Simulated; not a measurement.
A crystal relaxed with r2SCAN has space group Pm (No. 6) and a = 5.823 Å, b = 3.637 Å, c = 6.289 Å, β = 90.1°.

```
atom  site       x       y       z
   Y    1b  0.7555  0.5000  0.6689
  Xx    1a  0.2554  0.0000  0.8319
   O    1b  0.3501  0.5000  0.6712
   O    1a  0.6414  0.0000  0.8320
   O    1b  0.9965  0.5000  0.9978
   Y    1a  0.7524  0.0000  0.1648
   Y    1b  0.2498  0.5000  0.3339
   O    1a  0.3504  0.0000  0.1621
   O    1b  0.6460  0.5000  0.3342
   O    1a  0.0024  0.0000  0.5031
```

r2SCAN gives an indirect gap of 4.70 eV, from Γ to Γ–Z (0.67 of the way from Γ); the least direct gap is 4.90 eV at Γ. The PBE gap is indirect, 4.23 eV (Γ to Γ–Z (0.70 of the way from Γ)), below the direct gap of 4.30 eV at Γ. Meshes: r2SCAN 4×8×4, PBE 4×8×4. r2SCAN's ε∞ is 4.0, 4.2 and 4.2 along x, y and z.

**Question.** Which element is Xx?
A. La
B. Sc
C. Lu

**Answer.** C. Xx is Lu: Y3LuO6 on the sites of A-La2O3 (relaxed group Pm). Around Y lie 7 O at 2.19–2.54 Å; around Lu lie 7 O at 2.15–2.58 Å; around O lie 2 Lu at 2.15 Å and 2 Y at 2.20–2.36 Å; around O lie 3 Y at 2.19 Å and 1 Lu at 2.25 Å; around O lie 4 Y at 2.50–2.58 Å and 2 Lu at 2.58 Å; around Y lie 7 O at 2.19–2.58 Å; around O lie 1 Lu at 2.15 Å and 3 Y at 2.19–2.34 Å (further sites aren't listed).

The calculation is spin-unpolarised, and the structure need not be a phase that has been made.

Spin-orbit coupling is left out.

Where an edge lies off the special points, it is a point of the mesh or the k point where a search put PBE's edge or least direct gap, reused for the other functionals, whose own edges may lie a little apart; PBE's own value is read along its path and can be a few hundredths of an eV high.

Timing: 5 timed runs behind this (inputs of 10 atoms) needed 22 s to 3.7 min of wall time each (median 92 s), on 4 threads of Arm Neoverse V2. Of these: PBE band structure, 22 s; r2SCAN single point, 29 s; r2SCAN relaxation, 92 s; PBE relaxation, 96 s. Launch command: `dft run input.yaml --threads 4 --pin off --max-ram 6451MiB --backend cpu --events-out ev --progress --plain --runs-dir out`. Each time covers all that its run computed. The hosts were shared, so the times are rough. The program was a development build.
